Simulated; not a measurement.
## As2Se: competing structures

The calculation used DFT PBE, scalar-relativistic, plane waves, PAW. All cells share a 420 eV cutoff and Γ-centred k meshes spaced at most about 0.3 Å⁻¹ (about 0.25 or finer for metals, 2π included). No spin polarisation.

Energies over the elements count from the elements' standard structures at the same level, with no fitted energy shifts.

Temperature and zero-point effects are left out. Larger cells and other orderings weren't all tried, so the list isn't exhaustive. The k mesh leaves some 4 meV/atom of noise in the energy of each metallic cell. No dispersion correction is applied, so the spacing and binding between layers, chains or molecules are poorly described (P-3m1 at 24.1 Å³/atom, Pmmn), and this can change margins and order among such cells. The reference forms of As and Se are held partly by dispersion forces, which this level lacks.

Invented guesses and database cells were relaxed alike, and ends that match in structure were merged. ΔE counts from the first row. Coordination counts Se atoms around As (those within 1.25 times the shortest such distance or 1.15 times the sum of covalent radii, 1.27 where that leaves under three; a plus sign parts nearer from farther groups; the shortest distance is added where it exceeds 1.18 times the sum of covalent radii; a slash parts the counts of unlike sites). The ends were matched against large subsets of the Crystallography Open Database and the Materials Project, so a missing match doesn't prove that a structure is unreported.

```
 #                          reached from                   type and space group  atoms  Å³/atom                    coordination  ΔE (meV/atom)  gap on mesh (eV)       in databases
 1   a cell proposed by chemical analogy                        P-3m1 (No. 164)      9     24.1  As 3 from 3.7 Å/3 from 4.9 Å/6              0              0.00           no match
 2   a cell proposed by chemical analogy                          Pmmn (No. 59)      6     30.2                            As 1             37              0.00           no match
 3              a Materials Project cell                     I4_1/amd (No. 141)      6     22.1                            As 2            134              0.00  Materials Project
 4  TeSe2 type (C2), changed on relaxing                          C2/m (No. 12)      3     22.1                          As 2+1            137              0.00           no match
 5   a cell proposed by chemical analogy   anti-cadmium iodide, P-3m1 (No. 164)      3     21.3                 As 3 from 2.8 Å            146              0.00           no match
 6                     CdBr2 type (R-3m)  anti-cadmium chloride, R-3m (No. 166)      3     21.7               As 3+1 from 2.9 Å            277              0.00           no match
 7                     AgI2 type (P-4m2)                        P-4m2 (No. 115)      3     23.1                            As 2            344              0.00           no match
 8                   Hg2Pt type (P4/mmm)                       P4/mmm (No. 123)      3     22.7                 As 4 from 3.0 Å            395              0.00           no match
 9            MoSi2 (C11b) type (I4/mmm)                       I4/mmm (No. 139)      3     22.4                            As 1            427              0.00           no match
10                    Cu2Se type (F-43m)                        F-43m (No. 216)      3     23.1    As 4 from 2.8 Å/6 from 3.3 Å            480              0.00           no match
11                    AlB2 type (P6/mmm)                       P6/mmm (No. 191)      3     20.4                 As 6 from 3.1 Å            485              0.00           no match
12                    ZrH2 type (I4/mmm)                       I4/mmm (No. 139)      3     23.8                 As 4 from 2.9 Å            597              0.00           no match
13                    ZrIr2 type (Fd-3m)                        Fd-3m (No. 227)      6     20.4                 As 6 from 3.3 Å            671              0.00           no match
14                  SnO2 type (P4_2/mnm)                     P4_2/mnm (No. 136)      6     26.9                            As 3            683              0.00           no match
15                     ErH2 type (Fm-3m)         anti-fluorite, Fm-3m (No. 225)      3     23.3                 As 4 from 2.8 Å            700              0.00           no match
16           anti-rutile type (P4_2/mnm)        anti-rutile, P4_2/mnm (No. 136)      6     24.9                            As 3            777              0.00           no match
```

The lowest: Space group P-3m1 (No. 164), trigonal, a = 3.786 Å, c = 17.473 Å. As on its first site is surrounded by 3 As at 2.55 Å; As on its second site has 3 As at 2.55 Å; As on its third site is surrounded by 3 Se at 2.63 Å and 3 Se at 2.81 Å; around Se on a site of symmetry 3m lie 3 As at 2.63 Å; Se on a site of symmetry -3m has 6 As at 2.81 Å. Its energy over the elements is −0.06 eV/atom. A negative formation energy is needed for stability but isn't enough: competing phases decide. It is an invented cell; the lowest one relaxed from a database has space group I4_1/amd (No. 141) and lies 134 meV/atom higher.

```xyz
9
Lattice="3.7857 0.0000 0.0000 -1.8929 3.2785 0.0000 0.0000 0.0000 17.4734" Properties=species:S:1:pos:R:3 pbc="T T T"
As    0.0000    0.0000   11.2209
As    1.8929    1.0928    9.9049
As    0.0000    0.0000    6.2526
As    0.0000    2.1857    7.5686
As    1.8929    1.0928   15.7069
As    0.0000    2.1857    1.7666
Se    0.0000    2.1857   14.2352
Se    1.8929    1.0928    3.2382
Se    0.0000    0.0000    0.0000
```

The second: Space group Pmmn (No. 59), orthorhombic, a = 3.755 Å, b = 9.821 Å, c = 4.921 Å. As is surrounded by 1 Se at 2.43 Å and 2 As at 2.54 Å; Se is surrounded by 2 As at 2.43 Å. Counting Se atoms around As, the first has As 3 from 3.7 Å/3 from 4.9 Å/6 and the second has As 1. The first holds As–As nets (shortest 2.55 Å); the second holds As–As chains (shortest 2.54 Å). Cells relaxed within their symmetry can be saddle points. Some candidate types were left out of the draw beforehand, so a known form may be missing.
